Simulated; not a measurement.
The calculation used DFT PBE, scalar-relativistic, plane waves, PAW. All cells share a 420 eV cutoff and Γ-centred k meshes spaced at most about 0.3 Å⁻¹ (about 0.25 or finer for metals, 2π included). No spin polarisation.

All energies are static (0 K, no zero-point motion).

Compare these two cells of Hf2ZrGe3, each relaxed at this level.

A.

```
Zr Hf Ge
1.0
     1.89037   -5.05665    0.00000
     1.89037    5.05665    0.00000
     0.00000    0.00000   11.69516
Zr Hf Ge
2 4 6
Direct
  0.85794 0.14206 0.25000
  0.14206 0.85794 0.75000
  0.85761 0.14239 0.91695
  0.14239 0.85761 0.08305
  0.14239 0.85761 0.41695
  0.85761 0.14239 0.58305
  0.41064 0.58936 0.41750
  0.58936 0.41064 0.58250
  0.58936 0.41064 0.91750
  0.41064 0.58936 0.08250
  0.41119 0.58881 0.75000
  0.58881 0.41119 0.25000
```

B.

```
Zr Hf Ge
1.0
     3.81933    0.00000    0.00000
     0.00000    3.81933    0.00000
     0.00000    0.00000    7.85694
Zr Hf Ge
1 2 3
Direct
  0.00000 0.00000 0.00000
  0.00000 0.50000 0.62990
  0.50000 0.00000 0.37010
  0.00000 0.50000 0.27981
  0.50000 0.00000 0.72019
  0.50000 0.50000 0.00000
```

**Question.** Which form is favoured at zero pressure, and by what margin per atom?

**Answer.** A is lower, by 43 meV/atom. A has space group Cmcm (No. 63), 18.6 Å³/atom and no gap on its mesh; B has space group P-4m2 (No. 115), 19.1 Å³/atom and no gap. Counting Ge atoms around Hf and Zr (those within 1.25 times the shortest such distance or 1.15 times the sum of covalent radii), A has Hf 7, Zr 7 and B has Hf 5, Zr 8. In A, Zr is surrounded by 5 Ge at 2.72–2.77 Å, 2 Ge at 3.00 Å and 6 Hf at 3.48 Å; Hf is surrounded by 5 Ge at 2.71–2.77 Å, 2 Ge at 3.01 Å, 3 Hf at 3.47–3.48 Å and 3 Zr at 3.48 Å; Ge on a site of symmetry m is surrounded by 2 Ge at 2.64–2.66 Å, 3 Hf at 2.71–2.76 Å, 2 Zr at 2.77 Å and 2 Hf at 3.01 Å; 1 more site not described. In B, Zr is surrounded by 4 Ge at 2.70 Å, 4 Ge at 2.91 Å and 4 Hf at 3.48 Å; Hf is surrounded by 5 Ge at 2.75–2.79 Å, 4 Hf at 3.39 Å, 2 Ge at 3.48 Å and 2 Zr at 3.48 Å; around Ge on a site of symmetry 2mm lie 5 Hf at 2.75–2.79 Å, 2 Ge at 2.91 Å and 2 Zr at 2.91 Å; 1 more site not described. Both come from invented guesses.

Spin–orbit coupling, which can matter for Hf, is left out. Cells relaxed within their symmetry can be saddle points.
